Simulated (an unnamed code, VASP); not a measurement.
# Ce in VASP and in the unnamed code

```
CELL_PARAMETERS angstrom
-2.09700 2.09700 2.09700
2.09700 -2.09700 2.09700
2.09700 2.09700 -2.09700
ATOMIC_POSITIONS crystal
Ce 0.00000 0.00000 0.00000
```

The cell was built by a generator and needn't be a form met in nature.

Alike in both runs: task relaxation of cell and atoms; functional r2SCAN; k mesh 8 × 8 × 8; no spin polarisation.

|  | VASP | unnamed code |
| --- | --- | --- |
| version | VASP 6.6.1 | unnamed code |
| potentials or method | VASP PAW PBE potentials, release 64 (Ce) | PAW plane waves |
| plane-wave cutoff (eV) | 600 | 500 |
| occupations | fermi-dirac, width 0.1 eV | fermi-dirac |
| valence electrons in the cell | 12 | 12 |

VASP gave:

```
relaxed volume (Å³/atom)                                     : 26.64
relaxed cell length with the largest relative difference (Å) : 3.259
energy change over the relaxation (meV/atom)                 : -216
```

Q: What did the unnamed code give for the same quantities?

A: Relaxed volume (Å³/atom): 26.57; relaxed cell length with the largest relative difference (Å): 3.256; energy change over the relaxation (meV/atom): -224.

Caveats: the electronic state changed during the relaxation; the volume moved by over 15 %; the PAW data sets were made with another functional, which shifts forces and pressure a little (VASP). The runs have no spin-orbit coupling, so splittings on Ce are missing. Spin polarisation is off, so any magnetic state and its effect on volume and gap are missing.

Time and hardware:

|  | VASP | unnamed code |
| --- | --- | --- |
| wall time | not given | 13 s |
| run on | 1 core | 2 threads |
| processor | AMD EPYC 9R45 (Zen 5) | Arm Neoverse V2 |
| launch command | `mpirun -np 1 vasp_std > vasp.out` | `dft run input.yaml --threads 2 --pin off --max-ram 3584MiB --backend cpu --events-out ev --progress --plain --runs-dir out` |

Each run was timed once on a shared host, so it is rough. The unnamed code's time covers its whole relaxation, of 8 steps. The unnamed code was a development build.
